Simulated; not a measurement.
All numbers below come from DFT PBE, scalar-relativistic, plane waves, PAW. All cells share a 420 eV cutoff and Γ-centred k meshes spaced about 0.3 Å⁻¹ or finer (0.25 for metals, 2π included). No spin polarisation in the final relaxations.

Temperature and zero-point effects are left out. All come from trial cells, and lower structures may exist.

Question: These unrelaxed guesses for In2PtSe5 are each relaxed within their symmetry. Order them by the energy at which they end, lowest first.
A.

```
In Pt Se
1.0
     2.40000   -6.35000    0.00000
     2.40000    6.35000    0.00000
     0.00000    0.00000   12.98000
In Pt Se
4 2 10
Direct
  0.86500 0.13500 0.44000
  0.86500 0.13500 0.06000
  0.13500 0.86500 0.94000
  0.13500 0.86500 0.56000
  0.19000 0.81000 0.25000
  0.81000 0.19000 0.75000
  0.04800 0.95200 0.38300
  0.04800 0.95200 0.11700
  0.31100 0.68900 0.42900
  0.31100 0.68900 0.07100
  0.95200 0.04800 0.88300
  0.95200 0.04800 0.61700
  0.68900 0.31100 0.92900
  0.68900 0.31100 0.57100
  0.76000 0.24000 0.25000
  0.24000 0.76000 0.75000
```

B.

```
In Pt Se
1.0
     3.90000    0.00000    0.00000
    -1.95000    3.37750    0.00000
     0.00000    0.00000   15.10000
In Pt Se
2 1 5
Direct
  0.33333 0.66667 0.66000
  0.66667 0.33333 0.37300
  0.00000 0.00000 0.00000
  0.66667 0.33333 0.91300
  0.33333 0.66667 0.08700
  0.00000 0.00000 0.73500
  0.33333 0.66667 0.49000
  0.00000 0.00000 0.28000
```

Answer: B (ends in P3m1, 0 meV/atom), A (ends in Cmcm, 146 meV/atom).

Weakly bound directions are ill-defined at this level, which has no dispersion term (P3m1), and this can change margins and order among such cells. These runs have no spin–orbit coupling, which can matter for Pt. A magnetic state wasn't ruled out in cells without spin, among them Cmcm. With atoms moved at random, P3m1 came back. Without a clear test, and held by symmetry: Cmcm. Some types were kept out of the candidates beforehand, so the set may lack a known form.

Time and hardware: 4 of the runs behind this (PBE cell relaxation; inputs of 8 to 16 atoms) needed 16 s to 10 min of wall time each, on one thread of Intel Xeon 6975P-C (Granite Rapids). Launch command: `dft run input.yaml --threads 1 --pin off --max-ram 2560MiB --backend cpu --events-out ev --progress --plain --runs-dir out`. The hosts were shared, so the times are rough. The program was a development build.
